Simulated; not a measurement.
The calculation used DFT PBE, scalar-relativistic, plane waves, PAW. Settings: cutoff 420 eV, Γ-centred meshes spaced at most about 0.3 Å⁻¹, and about 0.25 Å⁻¹ or finer for metals (2π included), Gaussian smearing. No spin polarisation.

Each guess is relaxed in cell and atoms at zero pressure, on a coarse mesh first where it starts far from rest and then on a converged one. The steps can't lower the symmetry of the start, but it can rise. Energies are static (0 K, no zero-point motion).

Two unrelaxed guesses for Ge₄IrW:

A.

```cif
data_structure
_symmetry_space_group_name_H-M 'P-6m2'
_symmetry_Int_Tables_number 187
_cell_length_a 3.5008
_cell_length_b 3.5008
_cell_length_c 9.0187
_cell_angle_alpha 90.000
_cell_angle_beta 90.000
_cell_angle_gamma 120.000
_cell_volume 95.72
loop_
_atom_site_label
_atom_site_type_symbol
_atom_site_symmetry_multiplicity
_atom_site_Wyckoff_symbol
_atom_site_fract_x
_atom_site_fract_y
_atom_site_fract_z
_atom_site_occupancy
Ge1 Ge 2 g 0.00000 0.00000 0.70717 1
Ge2 Ge 2 i 0.66667 0.33333 0.79860 1
Ir1 Ir 1 a 0.00000 0.00000 0.00000 1
W1 W 1 f 0.66667 0.33333 0.50000 1
```

B.

```cif
data_structure
_symmetry_space_group_name_H-M 'P-6m2'
_symmetry_Int_Tables_number 187
_cell_length_a 3.0839
_cell_length_b 3.0839
_cell_length_c 12.1489
_cell_angle_alpha 90.000
_cell_angle_beta 90.000
_cell_angle_gamma 120.000
_cell_volume 100.06
loop_
_atom_site_label
_atom_site_type_symbol
_atom_site_symmetry_multiplicity
_atom_site_Wyckoff_symbol
_atom_site_fract_x
_atom_site_fract_y
_atom_site_fract_z
_atom_site_occupancy
Ge1 Ge 2 i 0.66667 0.33333 0.12088 1
Ge2 Ge 2 h 0.33333 0.66667 0.37361 1
Ir1 Ir 1 b 0.00000 0.00000 0.50000 1
W1 W 1 a 0.00000 0.00000 0.00000 1
```

Task: Do they relax into the same structure? If not, which is lower?

Result: No. B ends lower, by 136 meV/atom. A: P-6m2 at 16.0 Å³/atom → P-6m2 at 18.2 Å³/atom; B: P-6m2 at 16.7 Å³/atom → P-6m2 at 16.7 Å³/atom. Counting Ge atoms around Ir and W (those within 1.25 times the shortest such distance or 1.15 times the sum of covalent radii), the end of A has Ir 8, W 8 and the end of B has Ir 6, W 6. The end of A holds Ge–Ge bonds in all directions (shortest 2.61 Å); in the end of B the shortest Ge–Ge distance is 2.83 Å, near bonding range too. End of A. Conventional cell: a = 3.902 Å, c = 8.276 Å. Ge on its first site has 3 W at 2.63 Å, 4 Ge at 2.70–2.71 Å and 1 Ir at 2.78 Å; Ir has 6 Ge at 2.60 Å and 2 Ge at 2.78 Å; W is surrounded by 6 Ge at 2.63 Å and 2 Ge at 2.83 Å; 1 more site not described. End of B. Conventional cell: a = 3.115 Å, c = 11.907 Å. Around Ge on its first site lie 3 W at 2.64 Å, 3 Ge at 2.83 Å and 6 Ge at 3.12 Å; around Ir lie 6 Ge at 2.56 Å and 6 Ir at 3.12 Å; around W lie 6 Ge at 2.64 Å and 6 W at 3.12 Å; 1 more site not described.

Ends held by symmetry can be saddle points. Even the lowest of the cells shown lies +0.15 eV/atom against the elements. Spin–orbit coupling, which can matter for Ir and W, is left out. Some types were kept out of the candidates beforehand, so the set may lack a known form.
